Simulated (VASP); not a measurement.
# ZrSe2 in VASP: single point with PBE+D3(BJ)

Aim: the single point of ZrSe2 with PBE+D3(BJ).

Everything below comes from runs of VASP 6.6.1. Logs are shortened: lines on timing, memory, paths and dates and some standing lists are left out, and cuts for length are marked.

## (1) The slab as given

The cell holds a slab with vacuum, 3 atoms: a = 3.874 Å, b = 3.874 Å, c = 26.560 Å, α = 90.00°, β = 90.00°, γ = 120.00°.

The cell was built by a generator and needn't be a form met in nature.

## (2) Single point, PBE+D3(BJ)

Input file INCAR:

```
  PREC = Accurate
  ENCUT = 520
  EDIFF = 1E-6
  ISMEAR = 0
  SIGMA = 0.04
  LREAL = F
  LASPH = T
  NELM = 100
  ALGO = Fast
  ISIF = 2
  LWAVE = F
  LCHARG = T
  LDIPOL = T
  IDIPOL = 3
  DIPOL = 0.5 0.5 0.347
  GGA = PE
  IVDW = 12
  LELF = T
  LVHAR = T
  LVACPOTAV = T
  NBANDS = 19
```

Input file KPOINTS:

```
regular mesh
0
Gamma
  12 12 1
```

Input file POSCAR:

```
ZrSe2
1.0
    3.8736717499      0.0000000000      0.0000000000
   -1.9368358749      3.3546981414      0.0000000000
    0.0000000000      0.0000000000     26.5600000000
Se Zr
2 1
Direct
    0.3333333333      0.6666666667      0.2892445483
    0.6666666667      0.3333333333      0.4049586155
    0.0000000000      0.0000000000      0.3471822580
```

Potentials or basis: VASP PAW PBE potentials, release 64 (Se, Zr_sv).

On the command line:

```bash
$ cat potpaw_PBE.64/Se/POTCAR potpaw_PBE.64/Zr_sv/POTCAR > POTCAR
$ mpirun -np 1 vasp_std > vasp.out
```

OUTCAR:

```text
PREC = Accurate
   ENCUT = 520
   EDIFF = 1E-6
   ISMEAR = 0
   LREAL = F
   LASPH = T
   NELM = 100
   ISIF = 2
   GGA = PE
   IVDW = 12
 IVDW          = 12

 ion  position               nearest neighbor table
   1  0.333  0.667  0.289-   3 2.71   3 2.71   3 2.71
   2  0.667  0.333  0.405-   3 2.71   3 2.71   3 2.71
   3  0.000  0.000  0.347-   2 2.71   2 2.71   2 2.71   1 2.71   1 2.71   1 2.71

  LATTYP: Found a hexagonal cell.
 ALAT       =     3.8736717499
 C/A-ratio  =     6.8565437948

  Lattice vectors:

 A1 = (   3.8736717499,   0.0000000000,   0.0000000000)
 A2 = (  -1.9368358749,   3.3546981414,   0.0000000000)
 A3 = (   0.0000000000,   0.0000000000,  26.5600000000)

Analysis of symmetry for initial positions (statically):
=====================================================================
 Subroutine PRICEL returns:
 Original cell was already a primitive cell.

 Routine SETGRP: Setting up the symmetry group for a
 hexagonal supercell.

 Subroutine GETGRP returns: Found  6 space group operations
 (whereof  6 operations were pure point group operations)
 out of a pool of 24 trial point group operations.

The static configuration has the point symmetry C_3v.

Analysis of symmetry for dynamics (positions and initial velocities):
=====================================================================
 Subroutine PRICEL returns:
 Original cell was already a primitive cell.

 Routine SETGRP: Setting up the symmetry group for a
 hexagonal supercell.

 Subroutine GETGRP returns: Found  6 space group operations
 (whereof  6 operations were pure point group operations)
 out of a pool of 24 trial point group operations.

The dynamic configuration has the point symmetry C_3v.

 Subroutine INISYM returns: Found  6 space group operations
 (whereof  6 operations are pure point group operations),
 and found     1 'primitive' translations

----------------------------------------------------------------------------------------

                                     Primitive cell

  volume of cell :     345.1472

  direct lattice vectors                    reciprocal lattice vectors
     3.873671750  0.000000000  0.000000000     0.258153004  0.149044707  0.000000000
    -1.936835875  3.354698141  0.000000000     0.000000000  0.298089413  0.000000000
     0.000000000  0.000000000 26.560000000     0.000000000  0.000000000  0.037650602

  length of vectors
     3.873671750  3.873671750 26.560000000     0.298089413  0.298089413  0.037650602

  position of ions in fractional coordinates (direct lattice)
     0.333333333  0.666666667  0.289244548
     0.666666667  0.333333333  0.404958616
     0.000000000  0.000000000  0.347182258

  ion indices of the primitive-cell ions
   primitive index   ion index
                 1           1
                 2           2
                 3           3

----------------------------------------------------------------------------------------

 KPOINTS: regular mesh

Automatic generation of k-mesh.
 Grid dimensions read from file:
 generate k-points for:   12   12    1

 Generating k-lattice:

  Cartesian coordinates                     Fractional coordinates (reciprocal lattice)
     0.021512750  0.012420392  0.000000000     0.083333333  0.000000000  0.000000000
     0.000000000  0.024840784  0.000000000     0.000000000  0.083333333  0.000000000
     0.000000000  0.000000000  0.037650602     0.000000000  0.000000000  1.000000000

  Length of vectors
     0.024840784  0.024840784  0.037650602

  Shift w.r.t. Gamma in fractional coordinates (k-lattice)
     0.000000000  0.000000000  0.000000000

 Subroutine IBZKPT returns following result:
 ===========================================

 Found     19 irreducible k-points:

 Following reciprocal coordinates:
            Coordinates               Weight
  0.000000  0.000000  0.000000      1.000000
  0.083333  0.000000  0.000000      6.000000
  0.166667  0.000000  0.000000      6.000000
  0.250000  0.000000  0.000000      6.000000
  0.333333  0.000000  0.000000      6.000000
  0.416667  0.000000  0.000000      6.000000
[... 11 lines left out ...]
  0.333333  0.250000  0.000000     12.000000
  0.333333  0.333333  0.000000      2.000000
   k-points           NKPTS =     19   k-points in BZ     NKDIM =     19   number of bands    NBANDS=     19
   number of dos      NEDOS =    301   number of ions     NIONS =      3
   total plane-waves  NPLWV = 180000
   dimension x,y,z NGX =    30 NGY =   30 NGZ =  200
   dimension x,y,z NGXF=    60 NGYF=   60 NGZF=  400
   ions per type =               2   1
   NGX,Y,Z   is equivalent  to a cutoff of  12.88, 12.88, 12.52 a.u.
   NGXF,Y,Z  is equivalent  to a cutoff of  25.75, 25.75, 25.04 a.u.
 SYSTEM =  unknown system
   PREC   = accura    normal or accurate (medium, high low for compatibility)
   ISTART =      0    job   : 0-new  1-cont  2-samecut
   ICHARG =      2    charge: 1-file 2-atom 10-const
   ISPIN  =      1    spin polarized calculation?
   LNONCOLLINEAR =      F non collinear calculations
   LSORBIT =      F    spin-orbit coupling
   LASPH  =      T    aspherical Exc in radial PAW
   ENCUT  =  520.0 eV  38.22 Ry    6.18 a.u.   7.20  7.20 49.38*2*pi/ulx,y,z
   NELM   =    100;   NELMIN=  2; NELMDL= -5     # of ELM steps
   EDIFF  = 0.1E-05   stopping-criterion for ELM
   LREAL  =      F    real-space projection
   EDIFFG = 0.1E-04   stopping-criterion for IOM
   NSW    =      0    number of steps for IOM
   IBRION =     -1    ionic relax: 0-MD 1-quasi-New 2-CG
   NFREE  =      0    steps in history (QN), initial steepest desc. (CG)
   ISIF   =      2    stress and relaxation
   ISYM   =      2    0-nonsym 1-usesym 2-fastsym
   POTIM  = 0.5000    time-step for ionic-motion
   TEBEG  =    0.0;   TEEND  =   0.0 temperature during run
   PSTRESS=    0.0 pullay stress
   NELECT =      24.0000    total number of electrons
   NUPDOWN=      -1.0000    fix difference up-down
   EMIN   =  10.00;   EMAX   =-10.00  energy-range for DOS
   EFERMI =   0.00;   METHOD = LEGACY
   ISMEAR =     0;   SIGMA  =   0.04  broadening in eV -4-tet -1-fermi 0-gaus
   EFERMI_NEDOS =   21; number of points for ismear=-14 and -15
   IALGO  =     68    algorithm
   IMIX   =      4    mixing-type and parameters
     AMIX     =   0.40;   BMIX     =  1.00
     AMIX_MAG =   1.60;   BMIX_MAG =  1.00
  volume/ion in A,a.u.               =     115.05       776.39
  Fermi-wavevector in a.u.,A,eV,Ry     =   0.673200  1.272163  6.166128  0.453198
  Thomas-Fermi vector in A             =   1.749548
   LORBIT       =      0    0 simple, 1 ext, 2 COOP (PROOUT), +10 PAW based schemes
   GGA     = PE    functional components
   LHFCALC =     F    Hartree Fock is set to
   AEXX    =    0.0000 exact exchange contribution
   IVDW    =    12    specifies the selected vdW correction
   LEPSILON=     F    determine dielectric tensor
   LRPA    =     F    only Hartree local field effects (RPA)
 non-spin polarized calculation
 RMM-DIIS sequential band-by-band and
 Gauss-broadening in eV      SIGMA  =   0.04
  energy-cutoff  :      520.00
  volume of cell :      345.15
 maximum number of plane-waves:      9351
 NGX is ok and might be reduce to    30
   NGX = 15   NGY = 15   NGZ = 99

 number of electron      23.9999997 magnetization

 dipolmoment           0.000000      0.000000     -0.000727 electrons x Angstroem

 Free energy of the ion-electron system (eV)
  ---------------------------------------------------
  ext. energy  EPLUGINS =         0.00000000
  ---------------------------------------------------
  free energy    TOTEN  =       -19.57174639 eV

  energy without entropy =      -19.57174639  energy(sigma->0) =      -19.57174639

 E-fermi :  -3.3833     XC(G=0):  -2.5351

 val. band max:       -3.5849062201   @ k =   0.0000   0.0000   0.0000
 cond. band min:      -2.8330645259   @ k =   0.5000   0.0000   0.0000
 fundamental gap:      0.7518416942
 Fermi energy:        -3.3833345612

 k-point     1 :       0.0000    0.0000    0.0000
  band No.  band energies     occupation
      1     -53.0270      2.00000
      2     -31.0507      2.00000
      3     -30.9534      2.00000
      4     -30.9534      2.00000
      5     -16.2950      2.00000
      6     -15.3895      2.00000
[... 11 lines left out ...]
     18       1.7831      0.00000
     19       1.8831      0.00000

 k-point     2 :       0.0833    0.0000    0.0000
  band No.  band energies     occupation
      1     -53.0264      2.00000
      2     -31.0485      2.00000
      3     -30.9634      2.00000
      4     -30.9556      2.00000
      5     -16.2390      2.00000
      6     -15.3915      2.00000
[... 11 lines left out ...]
     18       1.2598      0.00000
     19       1.9711      0.00000

 k-point     3 :       0.1667    0.0000    0.0000
  band No.  band energies     occupation
      1     -53.0248      2.00000
      2     -31.0424      2.00000
      3     -30.9904      2.00000
      4     -30.9614      2.00000
      5     -16.0827      2.00000
      6     -15.3960      2.00000
[... 11 lines left out ...]
     18       1.8237      0.00000
     19       2.2918      0.00000

 k-point     4 :       0.2500    0.0000    0.0000
  band No.  band energies     occupation
      1     -53.0226      2.00000
      2     -31.0354      2.00000
      3     -31.0255      2.00000
      4     -30.9693      2.00000
      5     -15.8633      2.00000
      6     -15.3968      2.00000
[... 297 lines left out ...]
     18       3.5531      0.00000
     19       3.7550      0.00000

 k-point    18 :       0.3333    0.2500    0.0000
  band No.  band energies     occupation
      1     -53.0173      2.00000
      2     -31.0721      2.00000
      3     -31.0293      2.00000
      4     -31.0137      2.00000
      5     -15.3816      2.00000
      6     -15.3014      2.00000
[... 11 lines left out ...]
     18       3.6852      0.00000
     19       3.8805      0.00000

 k-point    19 :       0.3333    0.3333    0.0000
  band No.  band energies     occupation
      1     -53.0170      2.00000
      2     -31.0537      2.00000
      3     -31.0535      2.00000
      4     -31.0128      2.00000
      5     -15.3305      2.00000
      6     -15.3183      2.00000
[... 11 lines left out ...]
     18       3.9239      0.00000
     19       4.4365      0.00000

------------------------ aborting loop because EDIFF is reached ----------------------------------------

 Edisp (eV)   -0.77515

 E8    (eV) :    -0.3722

  FORCE on cell =-STRESS in cart. coord.  units (eV):
  Direction    XX          YY          ZZ          XY          YZ          ZX
  --------------------------------------------------------------------------------------
  -------------------------------------------------------------------------------------
  Total      -1.73591    -1.73591     0.11444    -0.00000     0.00000    -0.00000
  in kB      -8.05810    -8.05810     0.53125    -0.00000     0.00000    -0.00000
  external pressure =       -5.19 kB  Pullay stress =        0.00 kB

 VOLUME and BASIS-vectors are now :
 -----------------------------------------------------------------------------
  energy-cutoff  :      520.00
  volume of cell :      345.15
      direct lattice vectors                 reciprocal lattice vectors
     3.873671750  0.000000000  0.000000000     0.258153004  0.149044707  0.000000000
    -1.936835875  3.354698141  0.000000000     0.000000000  0.298089413  0.000000000
     0.000000000  0.000000000 26.560000000     0.000000000  0.000000000  0.037650602

 POSITION                                       TOTAL-FORCE (eV/Angst)
 -----------------------------------------------------------------------------------
     -0.00000      2.23647      7.68234         0.000000      0.000000     -0.028888
      1.93684      1.11823     10.75570         0.000000     -0.000000      0.054884
      0.00000      0.00000      9.22116        -0.000000     -0.000000     -0.025996
 -----------------------------------------------------------------------------------
    total drift:                                0.000000     -0.000000     -0.000294

  FREE ENERGIE OF THE ION-ELECTRON SYSTEM (eV)
  ---------------------------------------------------
  free  energy   TOTEN  =       -20.3468915497 eV

  energy  without entropy=      -20.3468915497  energy(sigma->0) =      -20.34689155

 vacuum level on the upper side and lower side of the slab         2.208         2.219
```

It took 3.4 min on 1 thread of Intel Xeon Platinum 8488C (Sapphire Rapids), shared host; peak memory 0.5 GiB.

Results:

```
Free energy                            : -20.3469 eV
Largest force                          : 0.055 eV/Å
Band gap on the k mesh                 : 0.75 eV, indirect (least direct gap 1.17 eV)
Dispersion energy per atom             : -0.258 eV
Ionisation potential of the upper face : 5.79 eV
```

Forces in eV/Å, atoms in the order of the input:
```
Se   0.000  0.000 -0.029
Se   0.000  0.000  0.055
Zr   0.000  0.000 -0.026
```
